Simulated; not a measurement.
# WC (Cmmm): notebook

One crystal, WC, is run at these levels: revPBE+D4, PBEsol+D3(BJ); tasks: relaxation of cell and atoms.

Everything below comes from runs of the program. Logs are shortened: lines on timing, memory, paths and dates and some standing lists are left out, and cuts for length are marked.

### Step 1. The crystal as given

The structure is orthorhombic, space group Cmmm (No. 65). Conventional cell: a = 3.281 Å, b = 4.236 Å, c = 4.309 Å, α = 90.00°, β = 90.00°, γ = 90.00°. W (site symmetry mmm) is surrounded by 4 W at 2.68 Å and 8 C at 2.71 to 3.02 Å. Around C (site symmetry mmm) lie 4 C at 2.68 Å and 8 W at 2.71 to 3.02 Å.

The cell was built by a generator and needn't be a form met in nature.

### Step 2. Relaxation of cell and atoms, revPBE+D4

The input, input.yaml:

```yaml
crystal:
  lattice:
    - [1.64034611, -2.1180379, 0.0]
    - [1.64034611, 2.1180379, 0.0]
    - [0.0, 0.0, 4.3094211]
  atoms:
    - { symbol: W, position: [0.5, 0.5, 0.5] }
    - { symbol: C, position: [0.0, 0.0, 0.0] }
hamiltonian:
  xc: revpbe
  pseudopotentials: { kind: paw }
  dispersion: d4
kpoints:
  mp_grid: { grid: [10, 10, 6] }
scf:
  occupations: { method: fermi_dirac, width: 0.05 }
output:
  forces: true
  stress: true
  eigenvalues: true
  write_density: true
  write_potential: true
  elf: true
  volumetric_format: npy
relax:
  f_tol: 0.01
  max_steps: 40
  cell: { stress_tol: 0.05 }
```

Potentials or basis: built-in PAW.

Started as:

```console
dft run input.yaml --threads 2 --pin off --max-ram 5632MiB --backend cpu --events-out ev --progress --plain --runs-dir out
```

The program printed:

```text
Warning: RAYON_NUM_THREADS=2 ignored (pool sized by the plan → 2); use --threads N
Engine: dft, aarch64-unknown-linux-gnu
Pseudopotentials: kind: paw
Pseudopotential: W, paw, valence charge 14, recommended cutoff 420 eV (normal), W.paw
Pseudopotential: C, paw, valence charge 4, recommended cutoff 420 eV (normal), C.paw
Functional definition: revPBE
  parameter kappa = 1.245
  parameter beta = 0.06672455060314922
  exchange = pbe_x(kappa = kappa, mu = beta*pi^2/3)
  correlation = pbe_c(beta = beta)
Crystal: 2 atoms, lattice volume = 29.945 Å³
Basis set: ecut = 420 eV, 577 PW (Γ), exchange–correlation on 36×36×60 points (8 copies of the dense FFT grid, shifted against one another)
Bands: 13, of which v1, the nominal top of the filled ones, is band 9 counted from 1 (8 counted from 0)
Symmetry: 8 space group operations
Space group: Cmmm (ITA 65), of the structure as read, at distance tolerance 3.1e-5 Å
k-points: 124 of 600
Non-local potential: W, projectors of the file, l = 0: 3, l = 1: 2, l = 2: 2, l = 3: 1
Non-local potential: C, projectors of the file, l = 0: 2, l = 1: 2, l = 2: 1
PAW form: soft (Blöchl's): semilocal exchange-correlation on the pseudo side does not see the compensation charge
PAW frozen core: W, regenerated for the run's functional, and the local potential with it (the file was generated under x = pbe(κ = 0.804, μ = 0.2195149727645171), c = pbe(β = 0.06672455060314922))
PAW frozen core: C, regenerated for the run's functional, and the local potential with it (the file was generated under x = pbe(κ = 0.804, μ = 0.2195149727645171), c = pbe(β = 0.06672455060314922))
PAW one-centre angular grid: W, 590 points (default); XC on 64 Gauss nodes
PAW one-centre angular grid: C, 110 points (default); XC on 64 Gauss nodes
Initial density: superposition of atomic densities (neutral atoms: chi_scale 0, normalization atom), corrected by the library's trained network
Initial wavefunctions: pseudopotential atomic-orbital guess
Functional: x = revpbe(κ = 1.245, μ = 0.2195149727645171), c = pbe(β = 0.06672455060314922)
SCF iter   1: F=—  HF=-10641.702687 eV  |F-HF|=—  |Δ(HF+E_count)|=         —  Δρ=7.34e-3  dr2=9.96e-3  ethr=1.77e-3  ⟨swp⟩=5.3  Hψ=7849  notcnv=0
preconditioner: auto → none  [metal: Δε(μ)=0.036 eV  Ē_g=6.224 eV  σ=0.050 eV  W_gap=0.18  n_scr=6 (ndim 8)  ℏωp=21.5 eV  f_vac=0.000  D(μ)=1.75/eV (n_scr^D=18)  sad-step TF]
SCF iter   2: F=—  HF=-10641.702999 eV  |F-HF|=—  |Δ(HF+E_count)|=   3.11e-4  Δρ=4.28e-3  dr2=3.85e-3  ethr=5.53e-5  ⟨swp⟩=1.1  Hψ=2616  notcnv=0
SCF iter   3: F=—  HF=-10641.702963 eV  |F-HF|=—  |Δ(HF+E_count)|=   3.57e-5  Δρ=2.81e-4  dr2=1.86e-5  ethr=2.14e-5  ⟨swp⟩=1.6  Hψ=1796  notcnv=0
SCF iter   4: F=—  HF=-10641.702985 eV  |F-HF|=—  |Δ(HF+E_count)|=   2.23e-5  Δρ=7.01e-5  dr2=1.26e-6  ethr=1.03e-7  ⟨swp⟩=2.3  Hψ=2585  notcnv=0
iter 5 did not close the SCF: its close was put off for the readings that it lacked (scf_convergence_deferred on its scf_iter line)
SCF iter   5: F=-10641.702985 eV  HF=-10641.702985 eV  |F-HF|=1.10e-9  |Δ(HF+E_count)|=   2.72e-7  Δρ=1.21e-5  dr2=2.40e-8  ethr=6.98e-9  ⟨swp⟩=2.5  Hψ=2727  notcnv=0
SCF iter   6: F=-10641.702985 eV  HF=-10641.702985 eV  |F-HF|=4.04e-10  |Δ(HF+E_count)|=   7.07e-9  Δρ=2.05e-6  dr2=9.55e-10  ethr=1.33e-10  ⟨swp⟩=5.6  Hψ=8973  notcnv=0
WARN: dispersion: an atom stands within reach of a switch of its C6 between two reference coordination numbers of its element: through that C6 alone, e_disp changes by 0.025 eV or more while the distances to its neighbours run over a stretch of 0.05 Å that contains this geometry (sites counted from 0 in the run's list of atoms or, in a supercell that it derives, in that cell's: here a list of 2) — site 0 (W): coordination number 6.538 (about 5.98 to 7.09 with every neighbour 0.05 Å farther or nearer), switch near 6.149 between the references 10.450 (weight 1.00) and 1.849 (weight 0.00), e_disp changing by some 0.25 eV; site 1 (C): coordination number 1.735 (about 1.35 to 2.12 with every neighbour 0.05 Å farther or nearer), switch near 1.413 between the references 1.908 (weight 0.97) and 0.919 (weight 0.02), e_disp changing by some 0.10 eV; some 0.36 eV in sum. This is how the published method behaves, and the energy and the forces stay consistent. Where you compare this geometry's total energy with another's, compare their components.e_disp too, and, where the geometries are yours to choose, keep both on one side of the switch, which a site's coordination number tells: a relaxation that ends in reach of it can search the other side under relax.adjacent_minimum: search, except where no move that the cell, the constraints and the symmetry allow carries the atom there
SCF 1 converged in 6 iterations: F = -10641.702985 eV  dr2 = 9.55e-10
relax step   1: F+E_penalty+E_count = -10641.70298491 eV  Δ(F+E_penalty+E_count) = +0.000e0 eV  max|allowed force component| = 3.106e-30 eV/Å  Δτ_max = 0.0000 Å  P = -34.852 GPa  Ω = 29.945 Å³  (6 SCF iters, dr2 threshold 1.00e-7 eV, accepted)
Crystal: 2 atoms, lattice volume = 27.494 Å³
Basis set: ecut = 420 eV, 551 PW (Γ), exchange–correlation on 36×36×60 points (8 copies of the dense FFT grid, shifted against one another)
Initial density: handed on by an earlier stage of this run
Initial wavefunctions: those handed on with the density
iter 1 solved again at ethr=1.93e-4 eV; its pass at ethr=3.10e-3 eV (dr2=3.47e-2 eV) is discarded
SCF iter   1: F=—  HF=-10642.493330 eV  |F-HF|=—  |Δ(HF+E_count)|=         —  Δρ=9.89e-3  dr2=3.46e-2  ethr=1.93e-4  ⟨swp⟩=1.0  Hψ=10683  notcnv=0
preconditioner: auto → none  [metal: Δε(μ)=0.040 eV  Ē_g=6.756 eV  σ=0.050 eV  W_gap=0.20  n_scr=6 (ndim 8)  ℏωp=22.4 eV  f_vac=0.000  D(μ)=1.17/eV (n_scr^D=6)]
SCF iter   2: F=—  HF=-10642.489553 eV  |F-HF|=—  |Δ(HF+E_count)|=   3.78e-3  Δρ=3.97e-3  dr2=5.23e-3  ethr=1.92e-4  ⟨swp⟩=1.0  Hψ=1617  notcnv=0
SCF iter   3: F=—  HF=-10642.489057 eV  |F-HF|=—  |Δ(HF+E_count)|=   4.96e-4  Δρ=3.90e-4  dr2=2.26e-5  ethr=2.91e-5  ⟨swp⟩=1.2  Hψ=1657  notcnv=0
SCF iter   4: F=—  HF=-10642.489075 eV  |F-HF|=—  |Δ(HF+E_count)|=   1.81e-5  Δρ=8.09e-5  dr2=9.90e-7  ethr=1.26e-7  ⟨swp⟩=2.1  Hψ=2300  notcnv=0
iter 5 did not close the SCF: its close was put off for the readings that it lacked (scf_convergence_deferred on its scf_iter line)
SCF iter   5: F=-10642.489075 eV  HF=-10642.489075 eV  |F-HF|=7.77e-9  |Δ(HF+E_count)|=   6.02e-7  Δρ=1.25e-5  dr2=1.68e-8  ethr=5.50e-9  ⟨swp⟩=2.6  Hψ=2525  notcnv=0
SCF iter   6: F=-10642.489075 eV  HF=-10642.489075 eV  |F-HF|=4.91e-11  |Δ(HF+E_count)|=   1.15e-8  Δρ=1.64e-6  dr2=5.73e-10  ethr=9.36e-11  ⟨swp⟩=5.6  Hψ=8837  notcnv=0
[... 171 lines left out ...]
SCF iter   6: F=-10645.713733 eV  HF=-10645.713733 eV  |F-HF|=5.46e-12  |Δ(HF+E_count)|=  4.73e-11  Δρ=1.37e-7  dr2=2.17e-12  ethr=1.00e-12  ⟨swp⟩=4.4  Hψ=7412  notcnv=0
SCF 15 converged in 6 iterations: F = -10645.713733 eV  dr2 = 2.17e-12
relax step  15: F+E_penalty+E_count = -10645.71373322 eV  Δ(F+E_penalty+E_count) = -7.271e-4 eV  max|allowed force component| = 1.775e-30 eV/Å  Δτ_max = 0.0000 Å  P = +0.204 GPa  Ω = 22.562 Å³  energy of the carried Pulay correction = -1.215e-4 eV  (6 SCF iters, dr2 threshold 2.00e-7 eV, accepted)
Crystal: 2 atoms, lattice volume = 22.591 Å³
iter 1 solved again at ethr=1.08e-8 eV; its pass at ethr=3.10e-3 eV (dr2=1.94e-6 eV) is discarded
SCF iter   1: F=—  HF=-10645.713740 eV  |F-HF|=—  |Δ(HF+E_count)|=         —  Δρ=1.38e-4  dr2=2.39e-6  ethr=1.08e-8  ⟨swp⟩=3.2  Hψ=10593  notcnv=0
preconditioner: auto → none  [metal: Δε(μ)=0.030 eV  Ē_g=9.194 eV  σ=0.050 eV  W_gap=0.15  n_scr=8 (ndim 8)  ℏωp=24.7 eV  f_vac=0.000  D(μ)=1.20/eV (n_scr^D=8)]
[... 10 lines left out ...]
iter 1 solved again at ethr=3.29e-8 eV; its pass at ethr=3.10e-3 eV (dr2=5.92e-6 eV) is discarded
SCF iter   1: F=—  HF=-10645.713913 eV  |F-HF|=—  |Δ(HF+E_count)|=         —  Δρ=6.19e-5  dr2=3.91e-8  ethr=3.29e-8  ⟨swp⟩=3.3  Hψ=12644  notcnv=0
preconditioner: auto → none  [metal: Δε(μ)=0.030 eV  Ē_g=9.193 eV  σ=0.050 eV  W_gap=0.15  n_scr=8 (ndim 8)  ℏωp=24.7 eV  f_vac=0.000  D(μ)=1.20/eV (n_scr^D=8)]
SCF iter   2: F=—  HF=-10645.713904 eV  |F-HF|=—  |Δ(HF+E_count)|=   8.91e-6  Δρ=3.09e-5  dr2=9.16e-9  ethr=2.17e-10  ⟨swp⟩=2.2  Hψ=2426  notcnv=0
SCF iter   3: F=—  HF=-10645.713905 eV  |F-HF|=—  |Δ(HF+E_count)|=   5.80e-7  Δρ=9.40e-7  dr2=8.12e-11  ethr=5.09e-11  ⟨swp⟩=2.0  Hψ=2193  notcnv=0
iter 4 did not close the SCF: its close was put off for the readings that it lacked (scf_convergence_deferred on its scf_iter line)
SCF iter   4: F=-10645.713905 eV  HF=-10645.713905 eV  |F-HF|=1.82e-12  |Δ(HF+E_count)|=  2.04e-10  Δρ=2.21e-7  dr2=1.10e-11  ethr=1.00e-12  ⟨swp⟩=2.3  Hψ=2326  notcnv=0
iter 5 did not close the SCF: its close was put off for the readings that it lacked (scf_convergence_deferred on its scf_iter line)
SCF iter   5: F=-10645.713905 eV  HF=-10645.713905 eV  |F-HF|=0.00e0  |Δ(HF+E_count)|=  7.28e-12  Δρ=3.75e-8  dr2=2.74e-13  ethr=1.00e-12  ⟨swp⟩=1.0  Hψ=1612  notcnv=0
iter 6 did not close the SCF: its close was put off for the readings that it lacked (scf_convergence_deferred on its scf_iter line)
SCF iter   6: F=-10645.713905 eV  HF=-10645.713905 eV  |F-HF|=5.46e-12  |Δ(HF+E_count)|=  1.82e-12  Δρ=1.11e-8  dr2=1.51e-14  ethr=1.00e-12  ⟨swp⟩=1.0  Hψ=1612  notcnv=0
iter 7 did not close the SCF: its close was put off for the readings that it lacked (scf_convergence_deferred on its scf_iter line)
SCF iter   7: F=-10645.713905 eV  HF=-10645.713905 eV  |F-HF|=1.82e-12  |Δ(HF+E_count)|=  3.64e-12  Δρ=1.59e-9  dr2=6.58e-16  ethr=1.00e-12  ⟨swp⟩=1.0  Hψ=1612  notcnv=0
SCF iter   8: F=-10645.713905 eV  HF=-10645.713905 eV  |F-HF|=5.46e-12  |Δ(HF+E_count)|=  3.64e-12  Δρ=2.59e-10  dr2=1.39e-17  ethr=1.00e-12  ⟨swp⟩=2.6  Hψ=4558  notcnv=0
SCF 17 converged in 8 iterations: F = -10645.713905 eV  dr2 = 1.39e-17
relax step  17: F+E_penalty+E_count = -10645.71390459 eV  Δ(F+E_penalty+E_count) = -1.766e-4 eV  max|allowed force component| = 7.678e-29 eV/Å  Δτ_max = 0.0000 Å  P = -0.002 GPa  Ω = 22.591 Å³  stress off target by 4.94e-2 GPa  SCF on the basis re-selected at this cell (its energy is not comparable with the rows above)  (8 SCF iters)
basis re-selected at this cell: Δ(F+E_penalty+E_count) = -1.766e-4 eV, ΔP = +0.009 GPa vs the last step (what re-selecting the basis moved, of the pressure what is left beyond the Pulay correction that the steps carried, after the strain that the cell walked since its last selection, with what the two solves' SCF thresholds leave and, on support functions, any second-order correction that the steps lacked; it is no measure of the basis error at this ecutwfc). This SCF's stress stands 4.94e-2 GPa from its target on what of the cell is left free (relax.cell.stress_tol is 5.00e-2 GPa) and its largest allowed force component is 7.68e-29 eV/Å (relax.f_tol is 1.00e-2 eV/Å): within both
SCF converged after 8 iterations
Free energy (F): -10645.713905 eV
Harris-Foulkes:  -10645.713905 eV  (|F-HF|=5.46e-12)
Internal energy: -10645.704378 eV  (E = F + TS)
E sigma→0 (E₀):  -10645.709141 eV
Entropy (-TS):   -0.009527 eV (-4.764 meV/atom)
Fermi energy:    19.466777 eV
--- Per-component energies (eV) ---
  E_band       = -87.782292
  E_kinetic    = 539.055484
  E_local      = -750.447713  (includes V_loc(G=0)·N_el)
  E_nonlocal   = 26.439472
  E_hartree    = 262.931484
  E_xc         = -315.506688
  E_vxc        = -298.586410  (∫ρ·V_xc dr)
  E_paw        = -8670.855908  (= ΣΔE_a)
  E_vpaw       = -130.106028  (= ΣTr[D̂ρ^β])
  E_aug_tail   = -0.000066  (compensation charges beyond the density's cutoff)
  E_ewald      = -1735.791042
  E_disp       = -1.505231  (pairwise vdW)
  E_core_change = -0.024171  (= ΣΔE_core)
  E_smearing   = -0.009527  (= −TS)
  E_closure    = -0.000000  (closes the sum)
  Σ components = -10645.713905   (vs F -10645.713905, Δ=0.00e0)
--- Forces (eV/Å), atoms counted from 1 ---
  atom   1  W      0.00000000     0.00000000     0.00000000
  atom   2  C      0.00000000    -0.00000000     0.00000000
  max |Σ_I F_I| component: 1.40e-28 eV/Å
--- Stress (GPa, compression-positive) ---
       -0.019903       0.000000      -0.000000
        0.000000       0.049432       0.000000
       -0.000000       0.000000      -0.036774
  P = ⅓ Tr σ = -0.0024 GPa (-0.024 kbar)
--- Band table (eV; the first three rows and the last of 124) ---
  k-point 0: bands = ["-55.0332", "-19.2635", "-19.0966", "-18.8626", "4.6673", "14.5887", "17.1514", "18.1303", "18.1896", "19.5463", "19.9196", "20.8540", "22.0700"]
  k-point 1: bands = ["-55.0282", "-19.3806", "-19.0829", "-18.8549", "5.2539", "13.9942", "16.9202", "17.0690", "18.2620", "18.7738", "19.6167", "22.1030", "24.1707"]
  k-point 2: bands = ["-55.0184", "-19.6081", "-19.0552", "-18.8393", "6.7800", "12.0498", "15.1488", "17.0643", "18.5434", "18.9583", "20.5296", "22.4436", "28.2714"]
  k-point 123: bands = ["-54.9678", "-19.5996", "-19.4606", "-19.1907", "10.2401", "11.3385", "11.6928", "13.5340", "21.9355", "22.3025", "23.1596", "25.0900", "25.4599"]
--- Relaxed structure (15 steps of the walk, 15 accepted, 2 SCFs on fresh bases) ---
  F+E_penalty+E_count = -10645.71390459 eV   max|allowed force component| = 7.678e-29 eV/Å   (the final SCF, on the basis selected at the relaxed cell)
  cell:  # Å, volume = 22.5908 Å³
    - [1.471360082766812, -2.5537163238749243, 0.0]
    - [1.471360082766812, 2.5537163238749243, 0.0]
    - [0.0, 0.0, 3.006143981582283]
  atoms:
    - { symbol: W, position: [0.49999999999999994, 0.49999999999999994, 0.5] }
    - { symbol: C, position: [8.255388810275381e-36, 8.255388810275381e-36, 0.0] }
```

It took 31 s on 2 threads of Arm Neoverse V1, shared host; peak memory 0.3 GiB.

What came out:

| Property | Result |
| --- | --- |
| Free energy | -10645.7139 eV |
| Relaxed volume | 11.30 Å³/atom |
| Relaxed cell | a = 2.947 Å, b = 2.947 Å, c = 3.006 Å, α = 90.00°, β = 90.00°, γ = 120.10° |
| Space group after relaxing (to 0.05 Å) | Cmmm (No. 65) |
| Energy gained by relaxing | 2005.5 meV/atom |
| Ionic steps | 17 |
| Pressure after relaxing | 0.0 GPa |
| Band gap on the k mesh | none (metal or under the smearing width) |

Stress tensor (GPa, compression positive):
```
-0.02  0.00  0.00
 0.00  0.05  0.00
 0.00  0.00 -0.04
```

The path:
| step | energy change (eV) | largest force (eV/Å) | volume (Å³) |
| --- | --- | --- | --- |
| 1 | 0.0000 | 0.0000 | 29.94 |
| 2 | -0.7861 | 0.0000 | 27.49 |
| 3 | -1.5072 | 0.0000 | 25.58 |
| 4 | -2.3328 | 0.0000 | 24.46 |
| 5 | -3.0573 | 0.0000 | 23.11 |
| 6 | -3.5872 | 0.0000 | 21.92 |
| 7 | -3.8995 | 0.0000 | 21.30 |
| 8 | -3.9481 | 0.0000 | 22.01 |
| 9 | -3.9922 | 0.0000 | 22.29 |
| 10 | -3.9983 | 0.0000 | 22.45 |
| 11 | -3.9993 | 0.0000 | 22.46 |
| 12 | -3.9993 | 0.0000 | 22.47 |
| 13 | -3.9993 | 0.0000 | 22.47 |
| 14 | -4.0100 | 0.0000 | 22.47 |
| 15 | -4.0107 | 0.0000 | 22.56 |
| 16 | -4.0107 | 0.0000 | 22.59 |
| 17 | -4.0109 | 0.0000 | 22.59 |

Final structure:
```
CELL_PARAMETERS angstrom
1.47136 -2.55372 0.00000
1.47136 2.55372 0.00000
0.00000 0.00000 3.00614
ATOMIC_POSITIONS crystal
W 0.50000 0.50000 0.50000
C 0.00000 0.00000 0.00000
```

Caveat: the volume moved by over 15 %; the plane-wave basis is chosen anew once the cell has moved, so the energies of steps on either side of that aren't comparable; pairwise dispersion overbinds metals, which lowers pressure and volume; the PAW data sets come from PBE, with cores solved anew for the run's functional, which leaves a small shift of forces and pressure. Spin-orbit coupling is left out, which matters for the levels of W.

### Step 3. Relaxation of cell and atoms, PBEsol+D3(BJ)

Changes to input.yaml since step 2:

```diff
@@ -9,5 +9,5 @@
 hamiltonian:
-  xc: revpbe
+  xc: pbesol
   pseudopotentials: { kind: paw }
-  dispersion: d4
+  dispersion: d3bj
 kpoints:
@@ -20,6 +20,2 @@
   eigenvalues: true
-  write_density: true
-  write_potential: true
-  elf: true
-  volumetric_format: npy
 relax:
```

Potentials or basis: built-in PAW.

Started as:

```console
dft run input.yaml --threads 2 --pin off --max-ram 5632MiB --backend cpu --events-out ev --progress --plain --runs-dir out
```

Wall time 30 s (2 threads of Arm Neoverse V1, shared host); peak memory 0.34 GiB.

The run converged. Its results:

| Item | Value |
| --- | --- |
| Free energy | -10502.6635 eV |
| Relaxed volume | 11.04 Å³/atom |
| Relaxed cell | a = 2.916 Å, b = 2.916 Å, c = 2.986 Å, α = 90.00°, β = 90.00°, γ = 119.61° |
| Space group after relaxing (to 0.05 Å) | Cmmm (No. 65) |
| Energy gained by relaxing | 2186.9 meV/atom |
| Ionic steps | 18 |
| Pressure after relaxing | 0.0 GPa |
| Band gap on the k mesh | none (metal or under the smearing width) |

The path:
```tsv
step	energy change (eV)	largest force (eV/Å)	volume (Å³)
1	0.0000	0.0000	29.94
2	-0.8834	0.0000	27.33
3	-1.6922	0.0000	25.07
4	-2.4688	0.0000	23.29
5	-3.1633	0.0000	21.88
6	-3.7252	0.0000	20.83
7	-4.1333	0.0000	20.82
8	-4.2815	0.0000	21.29
9	-4.3450	0.0000	21.29
10	-4.3598	0.0000	22.14
11	-4.3639	0.0000	22.08
12	-4.3645	0.0000	21.95
13	-4.3646	0.0000	21.99
14	-4.3646	0.0000	21.99
15	-4.3733	0.0000	21.99
16	-4.3738	0.0000	22.06
17	-4.3737	0.0000	22.07
18	-4.3739	0.0000	22.07
```

Final structure:
```
W C
1.0
     1.46659   -2.52040    0.00000
     1.46659    2.52040    0.00000
     0.00000    0.00000    2.98574
W C
1 1
Cartesian
  1.4666 0.0000 1.4929
  0.0000 0.0000 0.0000
```

Levels at points of the mesh, in eV from the Fermi level:
| k point | band 7 | band 8 | band 9 | band 10 | band 11 | band 12 |
| --- | --- | --- | --- | --- | --- | --- |
| (0.00, 0.00, 0.00) | -2.31 | -1.49 | -1.27 | 0.12 | 0.47 | 1.43 |
| (0.00, 0.00, -0.50) | -5.06 | -2.23 | -0.90 | -0.73 | 2.59 | 3.18 |
| (0.00, -0.50, 0.00) | -6.12 | -6.09 | 1.50 | 2.85 | 3.37 | 5.41 |
| (0.00, -0.50, -0.50) | -4.08 | -3.27 | -1.42 | -0.24 | 3.59 | 3.84 |
| (-0.50, -0.50, 0.00) | -4.29 | -1.12 | -1.03 | -0.43 | 0.67 | 3.63 |
| (-0.50, -0.50, -0.50) | -8.03 | -6.09 | 2.60 | 2.95 | 3.88 | 5.76 |

Caveat: the volume moved by over 15 %; the plane-wave basis is chosen anew once the cell has moved, so the energies of steps on either side of that aren't comparable; pairwise dispersion overbinds metals, which lowers pressure and volume; the PAW data sets come from PBE, with cores solved anew for the run's functional, which leaves a small shift of forces and pressure. The run has no spin-orbit coupling, so splittings on W are missing.
